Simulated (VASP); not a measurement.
**From VASP inputs to the unnamed code: ScBi (rocksalt)**

INCAR

```
PREC = Accurate
LASPH = .TRUE.
NSW = 0
NELM = 120
ISIF = 2
LREAL = .FALSE.
NBANDS = 20
SIGMA = 0.02
EDIFF = 1E-7
ISMEAR = -1
LCHARG = .FALSE.
LWAVE = .FALSE.
ENCUT = 520
IBRION = -1
GGA = CA
```

KPOINTS

```
KPOINTS created by Atomic Simulation Environment
0
Gamma
8 8 8
0 0 0
```

KPOINTS_OPT

```
special points
7
Reciprocal
0.0000000000 0.0000000000 0.0000000000 1
0.5000000000 0.0000000000 0.5000000000 1
0.5000000000 0.2500000000 0.7500000000 1
0.3750000000 0.3750000000 0.7500000000 1
0.5000000000 0.5000000000 0.5000000000 1
0.6250000000 0.2500000000 0.6250000000 1
0.0500000000 0.0000000000 0.0500000000 1
```

POSCAR

```
Sc Bi
 1.0000000000000000
    -0.0000000000000000    3.0069059378768852    3.0069059378768852
     3.0069059378768852   -0.0000000000000000    3.0069059378768852
     3.0069059378768852    3.0069059378768852   -0.0000000000000000
 Sc  Bi
   1   1
Cartesian
 -0.0000000000000000 -0.0000000000000000 -0.0000000000000000
  3.0069059378768848  3.0069059378768848  3.0069059378768848
```

VASP ran with the recommended LDA PAW datasets (26 valence electrons in the cell).

**Question.** Write an unnamed-code input for this cell and level of theory.

**Answer.** 

```yaml
crystal:
  lattice:
    - [0.0, 3.0069059379, 3.0069059379]
    - [3.0069059379, 0.0, 3.0069059379]
    - [3.0069059379, 3.0069059379, 0.0]
  atoms:
    - { symbol: Sc, position: [0.0, 0.0, 0.0] }
    - { symbol: Bi, position: [0.5, 0.5, 0.5] }
kpoints:
  mp_grid: { grid: [8, 8, 8] }
  band_path:
    path:
      - [0.0, 0.0, 0.0]
      - [0.5, 0.0, 0.5]
      - [0.5, 0.25, 0.75]
      - [0.375, 0.375, 0.75]
      - [0.5, 0.5, 0.5]
      - [0.625, 0.25, 0.625]
      - [0.05, 0.0, 0.05]
    npoints: 1
hamiltonian:
  xc: lda
scf:
  occupations: { method: fermi_dirac, width: 0.02 }
  n_extra_bands: 4
output:
  forces: true
  stress: true
  eigenvalues: true
```

Other inputs would serve too.

|  | VASP | unnamed code |
| --- | --- | --- |
| gap between bands v and c | -1.07 eV (bands overlap: a metal) | -1.07 eV (bands overlap: a metal) |
| least direct gap | 0.14 eV | 0.15 eV |
| pressure | -4.1 GPa | -4.2 GPa |

Each program uses its own PAW datasets. VASP's cell holds 26 valence electrons and the unnamed code's 26. LDA means the Perdew–Zunger form with relativistic exchange in VASP and the Perdew–Wang form in the unnamed code. The unnamed code's stress includes a Pulay correction; VASP's doesn't.

Time and hardware: the LDA single point behind this (2 atoms in its input) took 27 s of wall time on one MPI rank of Intel Xeon Platinum 8488C. Command: `mpirun -np 1 vasp_std`. The host was shared with other jobs.
